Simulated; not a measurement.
Theory: DFT PBE, scalar-relativistic, plane waves, PAW. Settings: cutoff 420 eV, Γ-centred meshes spaced at most about 0.3 Å⁻¹, and about 0.25 Å⁻¹ or finer for metals (2π included), Gaussian smearing. No spin polarisation.

These are static total energies at zero pressure.

Two forms of B3Ru5 were relaxed alike.

1.

Space group P-6m2 (No. 187). a = 2.809 Å, b = 2.809 Å, c = 13.107 Å, α = 90.00°, β = 90.00°, γ = 120.00°
```
atom  site  symmetry       x       y       z
   B    1b      -6m2  0.0000  0.0000  0.5000
   B    2g       3m.  0.0000  0.0000  0.1119
  Ru    2i       3m.  0.6667  0.3333  0.3904
  Ru    1c      -6m2  0.3333  0.6667  0.0000
  Ru    2h       3m.  0.3333  0.6667  0.7806
```

2.

Space group P6_3/mcm (No. 193). a = 6.304 Å, b = 6.304 Å, c = 5.107 Å, α = 90.00°, β = 90.00°, γ = 120.00°
```csv
atom,site,symmetry,x,y,z
B,6g,m2m,0.0000,0.5984,0.2500
Ru,6g,m2m,0.7568,0.7568,0.2500
Ru,4d,3.2,0.6667,0.3333,0.5000
```

**Question.** Which would you expect to be lower, and how large is the difference?

**Answer.** Cell 1 is lower, by 35 meV/atom. Cell 1 has space group P-6m2 (No. 187), 11.2 Å³/atom and no gap on its mesh; cell 2 has space group P6_3/mcm (No. 193), 11.0 Å³/atom and no gap. Counting B atoms around Ru (those within 1.25 times the shortest such distance or 1.15 times the sum of covalent radii; a plus sign parts nearer from farther groups; a slash parts the counts of unlike sites), cell 1 has Ru 3/6 and cell 2 has Ru 3+2/6. Both come from invented guesses. The lowest form computed isn't among them: it has space group P-6m2 (No. 187), 11.1 Å³/atom and lies 91 meV/atom below the best shown.

Cells relaxed within their symmetry can be saddle points. Some types were kept out of the candidates beforehand, so the set may lack a known form.
